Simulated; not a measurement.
# ZrS2: a closer look at a trial structure, part 2 of 2

The task, for ZrS2: see how the gap depends on the functional.

DFT PBE, scalar-relativistic, plane waves, PAW. Earlier steps stand in the parts before.

## (3) Level of theory: LDA

Contents of input.yaml:

```yaml
crystal:
  lattice:
    - [3.6852142813, 3.164e-07, 0.0]
    - [-1.8426074146, 3.1914890278, 0.0]
    - [0.0, 0.0, 29.42706188]
  atoms:
    - { symbol: Zr, position: [0.0, 0.0, 0.2875577335] }
    - { symbol: S, position: [0.6666666667, 0.3333333333, 0.2383473512] }
    - { symbol: S, position: [0.3333333333, 0.6666666667, 0.3367681157] }
  periodic: [true, true, false]
basis:
  ecutwfc: 420
kpoints:
  mp_grid: { grid: [12, 12, 1] }
  band_path:
    path:
      - [0.0, 0.0, 0.0]
      - [0.5, 0.0, 0.0]
      - [0.33333333, 0.33333333, 0.0]
      - [0.0, 0.0, 0.0]
    npoints: 14
hamiltonian:
  xc: lda
scf:
  occupations: { method: gaussian, width: 0.02 }
  n_extra_bands: 7
output:
  forces: true
  stress: true
  eigenvalues: true
  populations: true
  dos: { projected: true, de: 0.02, nscf_kmesh: { grid: [18, 18, 1] } }
  bader: true
  write_density: true
  write_potential: true
  elf: true
  volumetric_format: npy
```

Run with:

```bash
> dft run input.yaml --threads 1 --pin off --max-ram 2048MiB --backend cpu --events-out ev --progress --plain --runs-dir out
```

Output:

```text
Warning: RAYON_NUM_THREADS=1 ignored (pool sized by the plan → 1); use --threads N
scf.n_extra_bands = 7 over 12 filled bands (N_el = 24.0): the run solves 19 bands
Engine: dft, aarch64-unknown-linux-gnu
Pseudopotentials: kind: paw
Pseudopotential: Zr, paw, valence charge 12, recommended cutoff 420 eV (normal), Zr.paw
Pseudopotential: S, paw, valence charge 6, recommended cutoff 420 eV (normal), S.paw
Functional definition: SPW92
  exchange = slater_x
  correlation = pw_c
Crystal: 3 atoms, lattice volume = 346.101 Å³
Basis set: ecut = 420 eV, 6807 PW (Γ)
Bands: 19, of which v1, the nominal top of the filled ones, is band 12 counted from 1 (11 counted from 0)
Symmetry: 12 space group operations
Space group: P-3m1 (ITA 164), of the structure as read, at distance tolerance 7.0e-5 Å
k-points: 19 of 144
Non-local potential: Zr, projectors of the file, l = 0: 3, l = 1: 2, l = 2: 2, l = 3: 2
Non-local potential: S, projectors of the file, l = 0: 2, l = 1: 2, l = 2: 2
PAW form: soft (Blöchl's): semilocal exchange-correlation on the pseudo side does not see the compensation charge
PAW frozen core: Zr, regenerated for the run's functional, and the local potential with it (the file was generated under x = pbe(κ = 0.804, μ = 0.2195149727645171), c = pbe(β = 0.06672455060314922))
PAW frozen core: S, regenerated for the run's functional, and the local potential with it (the file was generated under x = pbe(κ = 0.804, μ = 0.2195149727645171), c = pbe(β = 0.06672455060314922))
PAW one-centre angular grid: Zr, 590 points (default); XC on 64 Gauss nodes
PAW one-centre angular grid: S, 110 points (default); XC on 64 Gauss nodes
Initial density: superposition of atomic densities (neutral atoms: chi_scale 0, normalization atom), corrected by the library's trained network
Initial wavefunctions: pseudopotential atomic-orbital guess
Functional: x = slater, c = lda
SCF iter   1: F=—  HF=-5821.082557 eV  |F-HF|=—  |Δ(HF+E_count)|=         —  Δρ=3.05e-3  dr2=4.95e-2  ethr=1.77e-3  ⟨swp⟩=13.4  Hψ=3254  notcnv=0  defer=2
preconditioner: auto → none  [insulator: Δε(μ)=0.986 eV  Ē_g=9.057 eV  σ=0.020 eV  W_gap=1.00  n_scr=16 (ndim 8)  ℏωp=8.0 eV  f_vac=0.771  D(μ)=0.00/eV (n_scr^D=0)  ε∞_Penn≈1.8]
SCF iter   2: F=—  HF=-5821.085079 eV  |F-HF|=—  |Δ(HF+E_count)|=   2.52e-3  Δρ=2.49e-3  dr2=6.02e-2  ethr=2.06e-4  ⟨swp⟩=4.8  Hψ=1092  notcnv=0  defer=35
SCF iter   3: F=—  HF=-5821.073493 eV  |F-HF|=—  |Δ(HF+E_count)|=   1.16e-2  Δρ=1.05e-3  dr2=2.80e-3  ethr=2.06e-4  ⟨swp⟩=2.7  Hψ=560  notcnv=0  defer=35
SCF iter   4: F=—  HF=-5821.073430 eV  |F-HF|=—  |Δ(HF+E_count)|=   6.24e-5  Δρ=3.07e-4  dr2=2.23e-4  ethr=1.17e-5  ⟨swp⟩=3.0  Hψ=673  notcnv=0  defer=35
SCF iter   5: F=—  HF=-5821.073551 eV  |F-HF|=—  |Δ(HF+E_count)|=   1.20e-4  Δρ=4.85e-5  dr2=6.62e-6  ethr=9.29e-7  ⟨swp⟩=3.2  Hψ=632  notcnv=0  defer=35
SCF iter   6: F=—  HF=-5821.073540 eV  |F-HF|=—  |Δ(HF+E_count)|=   1.09e-5  Δρ=1.85e-5  dr2=1.55e-6  ethr=2.76e-8  ⟨swp⟩=3.1  Hψ=737  notcnv=0  defer=35
SCF iter   7: F=—  HF=-5821.073539 eV  |F-HF|=—  |Δ(HF+E_count)|=   5.11e-7  Δρ=6.70e-6  dr2=1.90e-7  ethr=6.46e-9  ⟨swp⟩=3.2  Hψ=667  notcnv=0  defer=35
SCF iter   8: F=-5821.073539 eV  HF=-5821.073539 eV  |F-HF|=7.77e-9  |Δ(HF+E_count)|=   5.78e-8  Δρ=1.34e-6  dr2=9.55e-9  ethr=4.17e-10  ⟨swp⟩=25.7  Hψ=3764  notcnv=0
SCF 1 converged in 8 iterations: F = -5821.073539 eV  dr2 = 9.55e-9
NSCF: frozen V_eff on 43 k-points
NSCF: frozen V_eff on 37 k-points
WARN: The output density's exchange-correlation potential varies sharply where the density is thin. Do not read a vacuum level from v_tot or v_xc, or from such a field of the output density. On a cell that repeats whose density bears no net charge and no dipole along the vacuum's axis use v_es (v_loc + v_h of the components); under efield.dipole_correction with no amplitude use v_es + v_field, which holds any external_charges[].barrier, or the levels of the report's work_function block, which leave it out; under a non-zero efield.amplitude the vacuum is tilted and has no level; on a cell that repeats and bears such a dipole with no correction it is tilted too, and efield.dipole_correction with no amplitude gives each side of its ramp a level where efield: is served; in a cell that repeats whose density bears a net charge (total_charge, or a fill off its count) it is curved and has none; of a slab under crystal.periodic whose density bears no net charge use v_es, which has a level on each side, short of where the two are joined; of another it falls or rises all the way out and has none; of a slab beside external_charges read slab_vacuum_level instead, which it has where they leave it neutral. The grid or the basis barely resolves most such structure, and the values can differ between equally converged runs; as a rule a tighter scf.convergence.dr2_threshold does not remove it. Where the density itself ripples (under the LDA too) a higher basis.ecutwfc lessens it. The files hold the spikes' plane waves up to the density's cutoff. Files: v_tot_of_output_density and the like, and their columns of v_z.tsv (output.write_potential); v_xc_of_output_density and the like, and their columns of v_comp_z.tsv (output.write_potential_components). Measured: with its Gaussian average of σ = 0.25 Å subtracted twice, the exchange-correlation potential is over 0.1 eV at 179 of the grid points where the equally averaged density (valence and model cores) is under 1e-3 e/Å³, and 0.207 eV at the most among them, at an averaged density of 4.8e-5 e/Å³. The input density's (outcome.potential() and, of a run that writes arrays, v_tot and v_xc) is over 0.1 eV, so measured, at 179 points of its own thin density, 0.207 eV at the most. See output.write_potential in the manual, Limitations
SCF converged after 8 iterations
Free energy (F): -5821.073539 eV
Harris-Foulkes:  -5821.073539 eV  (|F-HF|=7.77e-9)
Internal energy: -5821.073539 eV  (E = F + TS)
E sigma→0 (E₀):  -5821.073539 eV
Fermi energy:    -6.085423 eV
--- Per-component energies (eV) ---
  E_band       = -489.151304
  E_kinetic    = 545.916522
  E_local      = -27675.339155  (includes V_loc(G=0)·N_el)
  E_nonlocal   = 140.754195
  E_hartree    = 13479.387104
  E_xc         = -352.772249
  E_vxc        = -365.741612  (∫ρ·V_xc dr)
  E_paw        = -3985.972289  (= ΣΔE_a)
  E_vpaw       = -93.512178  (= ΣTr[D̂ρ^β])
  E_aug_tail   = 0.000026  (compensation charges beyond the density's cutoff)
  E_ewald      = 12026.275512
  E_core_change = 0.676796  (= ΣΔE_core)
  E_smearing   = -0.000000  (= −TS)
  E_closure    = -0.000000  (closes the sum)
  Σ components = -5821.073539   (vs F -5821.073539, Δ=0.00e0)
--- Forces (eV/Å), atoms counted from 1 ---
  atom   1  Zr     0.00000000    -0.00000000     0.00000000
  atom   2  S      0.00000000     0.00000000     0.49843688
  atom   3  S     -0.00000000    -0.00000000    -0.49843688
  max |Σ_I F_I| component: 1.85e-17 eV/Å
--- 2D stress c σ (N/m, compression-positive) ---
       -3.133301       0.000000       0.000000
        0.000000      -3.133301       0.000000
        0.000000       0.000000       0.000000
  P = ½ c Tr σ = -3.1333 N/m
--- Band table (eV; the first three rows and the last of 19) ---
  k-point 0: bands = ["-55.3841", "-33.4905", "-33.3481", "-33.3481", "-18.9552", "-17.7923", "-10.3310", "-9.2466", "-9.2466", "-7.4494", "-6.6272", "-6.6272", "-5.0497", "-5.0497", "-4.1084", "-1.4278 (-1.4278°)", "-1.4278 (-1.4278°)", "-1.1677", "-0.6134"]
  k-point 1: bands = ["-55.3829", "-33.4869", "-33.3655", "-33.3518", "-18.8847", "-17.8032", "-10.2433", "-9.3935", "-9.2027", "-7.2839", "-7.1018", "-6.8360", "-4.9733", "-4.7980", "-4.0030", "-1.8232 (-1.8232°)", "-1.4776 (-1.4776°)", "-0.9332", "-0.3136"]
  k-point 2: bands = ["-55.3795", "-33.4768", "-33.4126", "-33.3620", "-18.6886", "-17.8314", "-10.0089", "-9.6434", "-9.0945", "-8.0308", "-7.2062", "-7.0286", "-5.0272", "-4.3166", "-3.7465", "-2.2267", "-1.5473 (-1.5473°)", "-0.3804", "0.0799"]
  k-point 18: bands = ["-55.3637", "-33.5222", "-33.5222", "-33.4281", "-17.7900", "-17.7900", "-9.8454", "-9.8454", "-9.7333", "-8.3945", "-8.3945", "-8.1709", "-4.3641", "-3.5543", "-3.5543", "-1.3904", "-1.3904", "1.8460", "2.2676"]
  ° read free of the cell's end (the report's vacuum.weakly_bound_levels)
--- Löwdin populations: 3 sites ---
  site symbol       q [e]
     0     Zr     11.2248
     1      S      6.3190
     2      S      6.3190
  spilling = 0.005720 (of n_electrons = 24.000000)
--- Bader charges: 3 sites ---
  site symbol  charge [e]  shift [e]
     0     Zr      2.0122     0.0012
     1      S     -1.0061     0.0006
     2      S     -1.0061     0.0006
  estimated error of the sums over rays = 7.8e-4 e
```

It took 54 s on 1 thread of Arm Neoverse V1, shared host; peak memory 0.48 GiB.

Site by site:

```tsv
atom	Löwdin electrons	Bader charge (e)	Bader volume (Å³)
Zr1	11.22	+2.01	13.1
S2	6.32	-1.01	30.7
S3	6.32	-1.01	30.7
```

From bands.tsv, the levels nearest the gap at the path's corners, in eV from the valence-band top:

```tsv
point	band 9	band 10	band 11	band 12	band 13	band 14	band 15	band 16
Γ	-2.62	-0.82	0.00	0.00	1.58	1.58	2.52	5.20
M	-2.38	-2.20	-1.12	-0.93	1.08	3.26	3.54	5.55
K	-3.11	-1.77	-1.77	-1.54	2.26	3.07	3.07	5.24
Γ	-2.62	-0.82	0.00	0.00	1.58	1.58	2.52	5.20
```

Highest filled and lowest empty level along the path:

```
distance (1/Å)  highest filled (eV)  lowest empty (eV)
          0.00                 0.00               1.58
          0.28                -0.46               1.64
          0.56                -0.54               1.34
          0.84                -0.95               1.12
          1.07                -1.04               1.17
          1.23                -1.17               1.63
          1.39                -1.34               2.09
          1.55                -1.54               2.26
          1.88                -0.96               2.15
          2.20                -0.36               1.98
          2.53                -0.22               1.71
```

Counts of states by energy window (eV from the valence-band top), total and by projection:

| from | to | total | Zr 4d | S 3p |
| --- | --- | --- | --- | --- |
| -4 | -3 | 2.88 | 0.71 | 1.91 |
| -3 | -2 | 4.11 | 1.09 | 2.83 |
| -2 | -1 | 2.84 | 0.37 | 2.33 |
| -1 | 0 | 1.92 | 0.12 | 1.75 |
| 0 | 1 | 0.00 | 0.00 | 0.00 |
| 1 | 2 | 1.80 | 1.35 | 0.34 |
| 2 | 3 | 1.83 | 1.34 | 0.42 |
| 3 | 4 | 2.37 | 1.97 | 0.31 |
| 4 | 5 | 1.75 | 0.92 | 0.50 |
| 5 | 6 | 2.09 | 1.04 | 0.61 |

The solved bands begin to run out at 6.0 eV, so nothing above is shown.

Below -4 eV lie 12 or so more states.

Density in a lattice plane of the grid's cell (edges 3.69 and 29.43 Å, at 0.000 of the third edge), which holds Zr.

Ten even steps from '0' (0.00 e/Å³) to '9' (3.92 e/Å³):
```
000000
000000
000000
000000
000000
000000
000000
000000
000000
000000
000000
000000
000000
950005
000000
000000
000000
000000
000000
000000
```
Columns run along the first of these edges and rows up along the second, over one cell in 6 and 20 even steps from the bottom left corner. Atoms in the plane (fractional): Zr at (0.00, 0.29).

ELF in the same plane.

Ten even steps from ' ' (0.00) to '@' (0.77):
```
            
            
            
            
            
            
            
            
            
            
            
      ..    
  ::%%@@%%::
##@@..==..@@
....%%@@%%..
    ==##==  
            
            
            
            
```
Columns run along the first of these edges and rows up along the second, over one cell in 6 and 20 even steps from the bottom left corner. Atoms in the plane (fractional): Zr at (0.00, 0.29).

Both are smooth fields of the valence electrons: close to the nuclei they are not physical.

The highest ELF values outside the cores: 0.92 beside S, off the lines to its neighbours, 0.9 Å from S.

## (4) The levels side by side

```tsv
level	gap (eV)	pressure (GPa)	CPU time	against the first
PBE	1.20	n/a	51 s	× 1
r2SCAN	1.53	n/a	95 s	× 1.8
LDA	1.08	n/a	54 s	× 1.1
```

All at the geometry relaxed with the first.

## (5) Band edges anywhere in the zone (r2SCAN)

Contents of input.yaml:

```yaml
crystal:
  lattice:
    - [3.6852142813, 3.164e-07, 0.0]
    - [-1.8426074146, 3.1914890278, 0.0]
    - [0.0, 0.0, 29.42706188]
  atoms:
    - { symbol: Zr, position: [0.0, 0.0, 0.2875577335] }
    - { symbol: S, position: [0.6666666667, 0.3333333333, 0.2383473512] }
    - { symbol: S, position: [0.3333333333, 0.6666666667, 0.3367681157] }
basis:
  ecutwfc: 500
kpoints:
  mp_grid: { grid: [12, 12, 1] }
  band_path: { path: [VBM, CBM], npoints: 2 }
hamiltonian:
  xc: r2scan
scf:
  occupations: { method: gaussian, width: 0.02 }
output:
  forces: false
  stress: false
  eigenvalues: true
checkpoint:
  read: start.run
  write: ck
  compress: false
  write_wavefunctions: false
  write_every: 100000
```

Run with:

```bash
> dft run input.yaml --threads 1 --pin off --max-ram 2048MiB --backend cpu --events-out ev --progress --plain --runs-dir out
```

Output:

```text
Error: checkpoint.read: <dir> was produced by a different calculation or on another build or machine — 1 mismatch(es) this run refuses; fix the input where a key sets what differs; a run that converges its own density can drop the seed; a resumed run is run again into a new directory:
  1. which lattice vectors repeat differs (saved: a slab whose third vector does not repeat, current: a crystal): the saved density was converged under other Coulomb terms
```

Wall time 0.22 s (1 thread of Arm Neoverse V1, shared host); peak memory 0.11 GiB.

start.run is the saved state of the run that this one goes on from.

The program refused the input.

## (6) What came out

This closing draws on all 2 parts.

```
              quantity                          value
          gap (r2SCAN)  1.53 eV, indirect on the path
Bader charges (r2SCAN)            Zr +2.20, S -1.10 e
             gap (LDA)  1.08 eV, indirect on the path
   Bader charges (LDA)            Zr +2.01, S -1.01 e
```

In words: The gap runs from 1.08 eV with LDA to 1.53 eV with r2SCAN.
